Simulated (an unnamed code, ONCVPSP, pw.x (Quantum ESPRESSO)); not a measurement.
pw.x on bcc Ni: one setting changed

Potential: optimised norm-conserving Vanderbilt (ONCV), ONCVPSP 4.0.1.1 (patched build), PBE; core [Ne], reference 3s2 3p6 3d8 4s2; waves: 3s+4s: rc 1.45 bohr, ncon 5, nbas 8, qcut 7.6 1/bohr, 2 projectors; 3p: rc 1.10 bohr, ncon 4, nbas 7, qcut 12.3 1/bohr, 1 projector; 3d: rc 1.65 bohr, ncon 5, nbas 9, qcut 10.3 1/bohr, 2 projectors, debl 3.5 Ha; local part: polynomial inside 1.00 bohr (lpopt 2, dvloc0 6 Ha); core correction: Teter function, fcfact 4.25, rcfact 2.08.

The reference run (k-mesh 16³, cutoffs 120/480 Ry, Fermi–Dirac 0.01 Ry, mixing_beta 0.4, conv_thr 1e-9, no spin) gives 1.19 GPa at 10.983 Å³/atom, where all-electron LAPW gives -0.48 GPa. This run, with its own iteration cap, changes tot_charge to -2, a wrong or extreme entry chosen on purpose.

```
&control
  calculation='scf', prefix='x', pseudo_dir='./', outdir='./tmp', tstress=.true., disk_io='none'
/
&system
  ibrav=0, nat=1, ntyp=1, ecutwfc=120, ecutrho=480, nbnd=17,
  occupations='smearing', smearing='fd', degauss=0.01, tot_charge=-2
/
&electrons
  conv_thr=1e-09, mixing_beta=0.4, electron_maxstep=70
/
ATOMIC_SPECIES
Ni 1.0 Ni.UPF
CELL_PARAMETERS angstrom
  -1.40029756 1.40029756 1.40029756
  1.40029756 -1.40029756 1.40029756
  1.40029756 1.40029756 -1.40029756
ATOMIC_POSITIONS crystal
Ni 0.0000 0.0000 0.0000
K_POINTS automatic
16 16 16 0 0 0
```

```bash
pw.x < Ni.scf.in > Ni.scf.out
```

Question: How does the run end?

Answer: It converges in 12 iterations; the free energy moves by +41.05 eV/atom and the pressure by +731.62 GPa. The cell is charged against a uniform background, so energy and pressure depend on the zero of the potential and are not those of the crystal.

```
Message from routine setup:
     using ibrav=0 with symmetry is DISCOURAGED, use correct ibrav instead
     lattice parameter (alat)  =       4.5833  a.u.
     unit-cell volume          =      74.1170 (a.u.)^3
     number of electrons       =        20.00
     number of Kohn-Sham states=           17
     kinetic-energy cutoff     =     120.0000  Ry
     charge density cutoff     =     480.0000  Ry
     scf convergence threshold =      1.0E-09
     Exchange-correlation= PBE
     number of k points=   145  Fermi-Dirac smearing, width (Ry)=  0.0100
     iteration #  1     ecut=   120.00 Ry     beta= 0.40
     total energy              =    -349.80900821 Ry
     estimated scf accuracy    <      11.65822292 Ry
     iteration #  2     ecut=   120.00 Ry     beta= 0.40
     total energy              =    -353.47606876 Ry
     estimated scf accuracy    <       1.98585934 Ry
     iteration #  3     ecut=   120.00 Ry     beta= 0.40
     total energy              =    -353.74832111 Ry
     estimated scf accuracy    <       0.03843484 Ry
     [... 6 iterations left out ...]
     iteration # 10     ecut=   120.00 Ry     beta= 0.40
     total energy              =    -353.74936197 Ry
     estimated scf accuracy    <       0.00000014 Ry
     iteration # 11     ecut=   120.00 Ry     beta= 0.40
     total energy              =    -353.74936199 Ry
     estimated scf accuracy    <          3.4E-09 Ry
     iteration # 12     ecut=   120.00 Ry     beta= 0.40
     the Fermi energy is    24.8828 ev
!    total energy              =    -353.74936200 Ry
     estimated scf accuracy    <          2.7E-10 Ry
     smearing contrib. (-TS)   =      -0.00099389 Ry
     The total energy is F=E-TS. E is the sum of the following terms:
     one-electron contribution =    -165.36073516 Ry
     hartree contribution      =     100.91853136 Ry
     xc contribution           =     -66.51101506 Ry
     ewald contribution        =    -222.79514925 Ry
     convergence has been achieved in  12 iterations
          total   stress  (Ry/bohr**3)                   (kbar)     P=     7328.12
     Message from routine punch:
     Nothing written, as per user request (disk_io='none')
```

The run took about 24 s on one core of a shared host (AMD EPYC 9R45 96-Core Processor, 96 threads, 376 GiB, load 11).

Quantum ESPRESSO was version 7.5.
